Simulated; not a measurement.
# CsI: a single-point run

The task is a single-point run on CsI. The structure is shown as the input types it.

Program: an electronic-structure code. Level of theory: density functional or hybrid calculation with the settings of its input, plane waves (as first typed). These are calculated values, not measurements.

5 further runs of the same task are left out: 2 for a known fault of the program, 3 that didn't finish.

## (1) The structure to begin with

Symmetry: Pm-3m, No. 221, cubic system. Conventional cell: a = 4.608 Å, b = 4.608 Å, c = 4.608 Å, α = 90.00°, β = 90.00°, γ = 90.00°. Around Cs (site symmetry m-3m) lie 8 I at 3.99 Å. Around I (site symmetry m-3m) lie 8 Cs at 3.99 Å.

As a file:

```
CELL_PARAMETERS angstrom
4.60814 0.00000 0.00000
0.00000 4.60814 0.00000
0.00000 0.00000 4.60814
ATOMIC_POSITIONS crystal
Cs 0.00000 0.00000 0.00000
I 0.50000 0.50000 0.50000
```

## (2) The calculation

input.yaml reads:

```yaml
crystal:
  lattice:
    - [4.6081404514, 0.0, 0.0]
    - [0.0, 4.6081404514, 0.0]
    - [0.0, 0.0, 4.6081404514]
  atoms:
    - { symbol: Cs, position: [0.0, 0.0, 0.0] }
    - { symbol: I, position: [0.5, 0.5, 0.5] }
kpoints:
  mp_grid: { grid: [4, 4, 4] }
hamiltonian:
  xc: r2scan
scf:
  occupations: { method: fixed }
  n_extra_bands: 4
  max_iter: 88
output:
  forces: true
  stress: true
  eigenvalues: true
basis:
  ecutrho_ratio: 2
```

Command:

```
dft run input.yaml --threads 4 --pin off --max-ram 3686MiB --backend cpu --events-out ev --progress --plain --runs-dir out
```

What happens when this is run?

This run ends as converged, with warnings (cutoff below recommended). Its log warns: «basis.ecutrho_ratio = 2 (ecutrho = 1000 eV) is below the records' recommended 2000 eV»

The suspect setting: basis.ecutrho_ratio is 2. The density grid can't hold the products of the orbitals.

The test: delete basis.ecutrho_ratio (the default then holds).

Two timed runs behind this (inputs of 2 atoms) needed 2.8 s of wall time each, on 4 threads (processor not recorded). For example: r2SCAN single point, 2.8 s. The program was a development build.
